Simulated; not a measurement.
Si7Ge: zone-centre modes

Computed with DFT PBE, scalar-relativistic, plane waves, PAW. Cutoff 420 eV, 8×8×8 k-points (Γ-centred), fixed occupations. No spin polarisation. Phonons by linear response, acoustic sum rule imposed.

Equilibrium structure at this level:
```xyz
8
Lattice="5.5009 0.0000 0.0000 0.0000 5.5009 0.0000 0.0000 0.0000 5.5009" Properties=species:S:1:pos:R:3 pbc="T T T"
Si    0.0000    2.7505    2.7505
Si    4.1095    4.1095    1.3914
Si    2.7505    0.0000    2.7505
Si    2.7505    2.7505    0.0000
Si    4.1095    1.3914    4.1095
Si    1.3914    4.1095    4.1095
Si    1.3914    1.3914    1.3914
Ge    0.0000    0.0000    0.0000
```

It was reached by relaxing an invented guess, and it needn't be the stable form of this composition.

Question: Is this structure stable against zone-centre distortions?

Answer: Yes, at Γ: no optical mode is imaginary. Strains and other wave vectors aren't tested by this run.

Question: List the optical modes at Γ (i marks imaginary ones).

Answer:
| frequency (cm⁻¹) | degeneracy | IR intensity of the level ((D/Å)²/amu) |
| --- | --- | --- |
| 120 | 3 | 0.01 |
| 148 | 3 | 0.00 |
| 332 | 3 | 0.01 |
| 394 | 1 | 0.00 |
| 398 | 2 | 0.00 |
| 424 | 3 | 0.02 |
| 441 | 3 | 0.00 |
| 490 | 3 | 0.00 |

Cost: the PBE phonon run behind this took 10 min on 3 threads of Intel Xeon at 2.5 GHz (Skylake/Cascade Lake), with a peak memory of 5.1 GiB. The command was `dft run input.yaml --threads 3 --pin off --max-ram 7680MiB --backend cpu --events-out ev --progress --plain --runs-dir out`. The host was shared with other jobs. The program was a development build.
